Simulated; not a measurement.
An input:

```yaml
crystal:
  lattice:
    - [3.4439156481, 0.0, 0.0]
    - [-1.7219578241, 2.9825184398, 0.0]
    - [0.0, 0.0, 5.361864005]
  atoms:
    - { symbol: Lu, position: [0.3333333333, 0.6666666667, 0.25] }
    - { symbol: Lu, position: [0.6666666667, 0.3333333333, 0.75] }
hamiltonian:
  xc: pbesol
  pseudopotentials:
    kind: paw
    paw:
      Lu: "pseudopotentials/Lu.paw"
basis:
  ecutwfc: 420
  fft_grid_basis: typed
kpoints:
  mp_grid: { grid: [17, 17, 10], shift: [0, 0, 0] }
magnetization:
  spin_polarized: false
scf:
  occupations: { method: fermi_dirac, width: 0.1 }
```

and its output:

```
Warning: the record states the generating functional pbe (its physics header spells it `PBE`), which answers neither for hamiltonian.xc's functional nor for the pbesol family's — results may be inconsistent (PPs are generated against a specific XC)
band count auto-derived: 31 (N_el = 50.0; filled up to band 25; 30 by the electrons, moments and atoms)
Engine: dft, x86_64-unknown-linux-gnu
Pseudopotentials: kind: paw
Pseudopotential: Lu, paw, valence charge 25, recommended cutoff 420 eV (normal) 
Functional definition: PBEsol
  exchange = pbesol_x
  correlation = pbesol_c
Crystal: 2 atoms, lattice volume = 55.075 Å³
Basis set: ecut = 420 eV, 1085 PW (Γ)
Bands: 31, of which v1, the nominal top of the filled ones, is band 25 counted from 1 (24 counted from 0)
Symmetry: 24 space group operations
Space group: P63/mmc (ITA 194), of the structure as read, at distance tolerance 3.8e-5 Å
k-points: 198 of 2890
Non-local potential: Lu, projectors of the file, l = 0: 3, l = 1: 2, l = 2: 2, l = 3: 3
PAW form: soft (Blöchl's): semilocal exchange-correlation on the pseudo side does not see the compensation charge
PAW frozen core: Lu, regenerated for the run's functional, and the local potential with it (the file was generated under x = pbe(κ = 0.804, μ = 0.2195149727645171), c = pbe(β = 0.06672455060314922))
PAW one-centre angular grid: Lu, 590 points (default); XC on 64 Gauss nodes
Initial density: superposition of atomic densities (neutral atoms: chi_scale 0, normalization atom), corrected by the library's trained network
Initial wavefunctions: pseudopotential atomic-orbital guess
Functional: x = pbesol(κ = 0.804, μ = 0.12345679012345678), c = pbesol(β = 0.046)
SCF iter   1: F=—  HF=-29223.028598 eV  |F-HF|=—  |Δ(HF+E_count)|=         —  Δρ=2.52e-3  dr2=2.96e-3  ethr=1.77e-3  ⟨swp⟩=5.2  Hψ=26449  notcnv=0
SCF iter   2: F=—  HF=-29223.021447 eV  |F-HF|=—  |Δ(HF+E_count)|=   7.15e-3  Δρ=1.89e-3  dr2=1.96e-3  ethr=5.93e-6  ⟨swp⟩=3.2  Hψ=16696  notcnv=0
SCF iter   3: F=—  HF=-29223.020176 eV  |F-HF|=—  |Δ(HF+E_count)|=   1.27e-3  Δρ=1.05e-3  dr2=5.62e-4  ethr=3.91e-6  ⟨swp⟩=3.6  Hψ=15296  notcnv=0
SCF iter   4: F=—  HF=-29223.020122 eV  |F-HF|=—  |Δ(HF+E_count)|=   5.35e-5  Δρ=5.33e-4  dr2=1.41e-4  ethr=1.12e-6  ⟨swp⟩=2.7  Hψ=11202  notcnv=0
SCF iter   5: F=—  HF=-29223.020094 eV  |F-HF|=—  |Δ(HF+E_count)|=   2.76e-5  Δρ=1.08e-4  dr2=4.50e-6  ethr=2.83e-7  ⟨swp⟩=2.2  Hψ=11700  notcnv=0
SCF iter   6: F=—  HF=-29223.020088 eV  |F-HF|=—  |Δ(HF+E_count)|=   6.77e-6  Δρ=2.73e-5  dr2=2.07e-7  ethr=9.00e-9  ⟨swp⟩=3.1  Hψ=14324  notcnv=0
SCF iter   7: F=—  HF=-29223.020087 eV  |F-HF|=—  |Δ(HF+E_count)|=   1.96e-7  Δρ=1.24e-5  dr2=3.93e-8  ethr=2.00e-10  ⟨swp⟩=4.1  Hψ=21527  notcnv=0
SCF iter   8: F=—  HF=-29223.020087 eV  |F-HF|=—  |Δ(HF+E_count)|=   1.61e-7  Δρ=2.95e-6  dr2=1.77e-9  ethr=7.85e-11  ⟨swp⟩=4.9  Hψ=23209  notcnv=0
SCF iter   9: F=-29223.020087 eV  HF=-29223.020087 eV  |F-HF|=2.88e-8  |Δ(HF+E_count)|=   1.98e-8  Δρ=1.20e-6  dr2=3.46e-10  ethr=3.53e-12  ⟨swp⟩=5.0  Hψ=24130  notcnv=0
SCF 1 converged in 9 iterations: F = -29223.020087 eV  dr2 = 3.46e-10
SCF converged after 9 iterations
Free energy (F): -29223.020087 eV
Harris-Foulkes:  -29223.020087 eV  (|F-HF|=2.88e-8)
Internal energy: -29222.918545 eV  (E = F + TS)
E sigma→0 (E₀):  -29222.969316 eV
Entropy (-TS):   -0.101542 eV (-50.771 meV/atom)
Fermi energy:    14.451017 eV
--- Per-component energies (eV) ---
  E_band       = 35.142446
  E_kinetic    = 838.967823
  E_local      = -13209.504952  (includes V_loc(G=0)·N_el)
  E_nonlocal   = 1164.974361
  E_hartree    = 5529.410349
  E_xc         = -432.704656
  E_vxc        = -514.658980  (∫ρ·V_xc dr)
  E_paw        = -14511.660330  (= ΣΔE_a)
  E_vpaw       = 696.545257  (= ΣTr[D̂ρ^β])
  E_aug_tail   = 0.000065  (compensation charges beyond the density's cutoff)
  E_ewald      = -8604.785541
  E_core_change = 2.384335  (= ΣΔE_core)
  E_smearing   = -0.101542  (= −TS)
  E_closure    = -0.000000  (closes the sum)
  Σ components = -29223.020087   (vs F -29223.020087, Δ=0.00e0)
```

A run of the calculation behind this (2 atoms in its input) took 4.7 s (wall time) on 4 threads (processor not recorded). The program was a development build.
